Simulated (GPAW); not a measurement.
The system is TiC.

```
Ti C
1.0
     3.04209    0.00000    0.00000
    -1.52104    2.63452    0.00000
     0.00000    0.00000    2.69797
Ti C
1 1
Cartesian
  0.0000 0.0000 1.3490
  0.0000 1.7563 0.0000
```

The cell was built by a generator and needn't be a form met in nature.

- Program: GPAW 26.7.0
- Task: relaxation of cell and atoms
- Functional: revPBE
- Potentials or basis: the program's PAW data sets (release 1.2.1) made for this functional
- Cutoff: 800 eV
- Basis: pw
- k mesh: 10 × 10 × 10
- Occupations: fermi-dirac, width 0.05 eV
- Spin: no spin polarisation

At the start: pressure 3.6 GPa; volume 10.81 Å³/atom.

**Question.** How do energy, volume and symmetry change on relaxing?

**Answer.** Over 10 steps the energy falls by 2.6 meV/atom and the volume is 10.99 Å³/atom (+1.7 %); space group P-6m2 (No. 187, to 0.05 Å).

Step by step:
```
step  energy change (eV)  largest force (eV/Å)  pressure (GPa)  volume (Å³)
   1              0.0000                0.0000            3.60        21.62
   2             -0.0018                0.0000            2.78        21.70
   3             -0.0041                0.0000            1.37        21.84
   4             -0.0052                0.0000           -0.30        22.01
   5             -0.0052                0.0000           -0.28        22.01
   6             -0.0052                0.0000           -0.25        22.01
   7             -0.0052                0.0000           -0.19        22.01
   8             -0.0052                0.0000           -0.13        22.00
   9             -0.0052                0.0000           -0.06        21.99
  10             -0.0052                0.0000            0.01        21.99
```

Final structure:
```
CELL_PARAMETERS angstrom
3.06085 0.00000 0.00000
-1.53042 2.65077 0.00000
0.00000 0.00000 2.70988
ATOMIC_POSITIONS crystal
Ti 0.00000 0.00000 0.50000
C 0.33333 0.66667 0.00000
```

Caveat: the real-space grid changes only in steps as the cell moves.

The revPBE cell relaxation behind this (2 atoms in its input) needed 2.8 min on one thread of Arm Neoverse V2. The host was shared with other jobs, which can slow a run.
